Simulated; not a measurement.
## Convex hull of Cs–Be

These are results of DFT PBE, scalar-relativistic, plane waves, PAW, not measurements. All cells share a 420 eV cutoff and Γ-centred k meshes spaced at most about 0.3 Å⁻¹ (about 0.25 or finer for metals, 2π included). No spin polarisation.

Energies over the elements count from the elements' standard structures at the same level, with no fitted energy shifts.

These are static total energies at zero pressure.

Database cells and invented structures were relaxed alike (other known phases may be missing); the table has the lowest at each composition. The lowest database cell of Cs (-0.003) lies slightly below the reference, and the hull starts from that value.

| phase | lowest structure | reached from | V (Å³/atom) | ΔE_f (eV/atom) | above hull (eV/atom) | gap on mesh (eV) |
| --- | --- | --- | --- | --- | --- | --- |
| Cs3Be | P6_3/mmc (No. 194) | Na3As type (P6_3/mmc) | 67.5 | 0.645 | 0.646 | 0.00 |
| Cs2Be | P6/mmm (No. 191) | YHg2 type (P6/mmm) | 52.6 | 1.006 | 1.008 | 0.00 |
| Cs2Be3 | Pm-3m (No. 221) | random cell | 52.7 | 1.842 | 1.843 | 0.00 |
| CsBe2 | P6/mmm (No. 191) | close-packed layers stacked ABC, changed on relaxing | 26.5 | 1.051 | 1.052 | 0.00 |
| CsBe3 | R-3c (No. 167) | AlF3 type (R-3c) | 23.6 | 1.394 | 1.395 | 0.00 |

No compound lies below the elements; the nearest is Cs3Be at 0.645 eV/atom.

Cs3Be in this cell would release 0.65 eV/atom by parting into 75.0 % Cs + 25.0 % Be (shares of atoms). Cs2Be in this cell would release 1.01 eV/atom by parting into 66.7 % Cs + 33.3 % Be (shares of atoms). CsBe2 in this cell would release 1.05 eV/atom by parting into 33.3 % Cs + 66.7 % Be (shares of atoms). Some structure types and database cells were kept out of the candidates from the start, so a known form may be missing.
